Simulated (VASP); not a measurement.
**CaS in VASP: one cell, several levels of theory**

What does VASP give for rocksalt CaS, the cell held fixed? Runs: PBE, r2SCAN, LDA, PBEsol, GW on PBE.

Program: VASP 6.6.1. PAW datasets, plane waves. Spin-unpolarised throughout; all numbers are computed.

**1. The system as given**

The cell comes from an earlier relaxation with r2SCAN in another program.

The symmetry is Fm-3m (No. 225, cubic); conventional cell a = 5.696 Å, 23.10 Å³ an atom. Near Ca stand 6 S at 2.85 Å; near S stand 6 Ca at 2.85 Å.

The structure in full:

```cif
data_structure
_symmetry_space_group_name_H-M 'P 1'
_symmetry_Int_Tables_number 1
_cell_length_a 4.0276
_cell_length_b 4.0276
_cell_length_c 4.0276
_cell_angle_alpha 60.000
_cell_angle_beta 60.000
_cell_angle_gamma 60.000
_cell_volume 46.20
loop_
_atom_site_label
_atom_site_type_symbol
_atom_site_fract_x
_atom_site_fract_y
_atom_site_fract_z
_atom_site_occupancy
Ca1 Ca 0.00000 0.00000 0.00000 1
S1 S 0.50000 0.50000 0.50000 1
```

**2. PBE**

Input file INCAR:

```
ENCUT = 520.000000
SIGMA = 0.020000
EDIFF = 1.00e-07
GGA = PE
PREC = Accurate
IBRION = -1
ISIF = 2
ISMEAR = -1
NBANDS = 15
NELM = 120
NSW = 0
LASPH = .TRUE.
LCHARG = .FALSE.
LWAVE = .FALSE.
LREAL = .FALSE.
```

Input file KPOINTS:

```
KPOINTS created by Atomic Simulation Environment
0
Gamma
8 8 8
0 0 0
```

Input file KPOINTS_OPT:

```
special points
6
Reciprocal
0.0000000000 0.0000000000 0.0000000000 1
0.5000000000 0.0000000000 0.5000000000 1
0.5000000000 0.2500000000 0.7500000000 1
0.3750000000 0.3750000000 0.7500000000 1
0.5000000000 0.5000000000 0.5000000000 1
0.6250000000 0.2500000000 0.6250000000 1
```

Input file POSCAR:

```
Ca S
 1.0000000000000000
     0.0000000000000000    2.8479451032394798    2.8479451032394798
     2.8479451032394798    0.0000000000000000    2.8479451032394798
     2.8479451032394798    2.8479451032394798    0.0000000000000000
 Ca  S
   1   1
Cartesian
  0.0000000000000000 -0.0000000000000000 -0.0000000000000000
  2.8479451032394798  2.8479451032394798  2.8479451032394798
```

The run uses the recommended PBE PAW datasets (16 valence electrons a neutral cell).

The run is started by

```bash
$ mpirun -np 1 vasp_std
```

**3. Single point with r2SCAN**

Input file INCAR:

```
ENCUT = 520.000000
SIGMA = 0.010000
EDIFF = 1.00e-07
ALGO = Normal
METAGGA = R2SCAN
PREC = Accurate
IBRION = -1
ISIF = 2
ISMEAR = 0
NBANDS = 15
NELM = 120
NSW = 0
LASPH = .TRUE.
LCHARG = .FALSE.
LWAVE = .FALSE.
LREAL = .FALSE.
```

KPOINTS is that of step 2.

KPOINTS_OPT is that of step 2.

POSCAR is that of step 2.

**4. LDA**

INCAR: that of step 3 with these lines changed.

```diff
@@ -3,4 +3,3 @@
 EDIFF = 1.00e-07
-ALGO = Normal
-METAGGA = R2SCAN
+GGA = CA
 PREC = Accurate
```

KPOINTS is that of step 3.

KPOINTS_OPT is that of step 3.

POSCAR is that of step 3.

The run uses the recommended LDA PAW datasets (16 valence electrons a neutral cell).

**5. PBEsol**

INCAR: that of step 4 with these lines changed.

```diff
@@ -3,3 +3,3 @@
 EDIFF = 1.00e-07
-GGA = CA
+GGA = PS
 PREC = Accurate
```

KPOINTS is that of step 4.

KPOINTS_OPT is that of step 4.

POSCAR is that of step 4.

Potentials: the recommended PBE PAW datasets, 16 valence electrons in the neutral cell.

**6. GW on PBE orbitals, 137 empty bands**

The run has three stages in one folder: ground state, empty bands by exact diagonalisation, then GW.

Input file INCAR (stage 1):

```
ENCUT = 400.000000
SIGMA = 0.010000
EDIFF = 1.00e-07
GGA = PE
PREC = Accurate
ISMEAR = 0
NELM = 120
LASPH = .TRUE.
LCHARG = .FALSE.
LWAVE = .TRUE.
LREAL = .FALSE.
```

Input file INCAR (stage 2):

```
ENCUT = 400.000000
SIGMA = 0.010000
EDIFF = 1.00e-07
ALGO = Exact
GGA = PE
PREC = Accurate
ISMEAR = 0
ISTART = 1
NBANDS = 145
NELM = 1
LASPH = .TRUE.
LCHARG = .FALSE.
LOPTICS = .TRUE.
LWAVE = .TRUE.
LREAL = .FALSE.
```

Input file INCAR (stage 3):

```
ENCUT = 400.000000
ENCUTGW = 120.000000
SIGMA = 0.010000
EDIFF = 1.00e-07
ALGO = EVGW0
GGA = PE
PREC = Accurate
PRECFOCK = Fast
ISMEAR = 0
ISTART = 1
NBANDS = 145
NELM = 120
NOMEGA = 64
NBANDSGW = 16
LASPH = .TRUE.
LCHARG = .FALSE.
LWAVE = .FALSE.
LREAL = .FALSE.
NELMGW = 3
ENCUTGWSOFT = 120
```

Input file KPOINTS:

```
KPOINTS created by Atomic Simulation Environment
0
Gamma
4 4 4
0 0 0
```

POSCAR is that of step 5.

Potentials: the GW set of PAW datasets, 16 valence electrons in the neutral cell.

**7. GW on PBE orbitals, 342 empty bands**

The run has three stages in one folder: ground state, empty bands by exact diagonalisation, then GW.

INCAR (stage 1) is that of step 6.

INCAR (stage 2): that of step 6 with these lines changed.

```diff
@@ -8,3 +8,3 @@
 ISTART = 1
-NBANDS = 145
+NBANDS = 350
 NELM = 1
```

Input file INCAR (stage 3):

```
ENCUT = 400.000000
ENCUTGW = 220.000000
SIGMA = 0.010000
EDIFF = 1.00e-07
ALGO = EVGW0
GGA = PE
PREC = Accurate
PRECFOCK = Fast
ISMEAR = 0
ISTART = 1
NBANDS = 350
NELM = 120
NOMEGA = 64
NBANDSGW = 16
LASPH = .TRUE.
LCHARG = .FALSE.
LWAVE = .FALSE.
LREAL = .FALSE.
NELMGW = 1
ENCUTGWSOFT = 220
```

KPOINTS is that of step 6.

POSCAR is that of step 6.

What does the calculation give? Wanted: for each run, gap; pressure.

As calculated:

```
 level  gap (eV)  pressure (GPa)
   PBE      2.36            0.64
r2SCAN      2.80            0.28
   LDA      2.14           -3.91
PBEsol      2.23           -1.74
```

| empty bands | screening cutoff (eV) | mesh | PBE gap (eV) | G0W0 gap (eV) | last GW0 step (eV) |
| --- | --- | --- | --- | --- | --- |
| 137 | 120 | 4×4×4 | 2.36 | 4.13 | 4.50 |
| 342 | 220 | 4×4×4 | 2.36 | 4.27 | – |

**Reading.** The gap spans 2.14 eV (LDA) to 2.80 eV (r2SCAN). At this one volume the pressure spans -3.9 GPa (LDA) to 0.6 GPa (PBE): PBE wants the largest cell and LDA the smallest. G0W0 widens the PBE gap on the mesh by 1.91 eV, so PBE holds 55 % of it. From 137 to 342 empty bands, with the screening cutoff going from 120 to 220 eV, it moves by +0.14 eV. No extrapolation in bands, cutoff or mesh was made for G0W0.
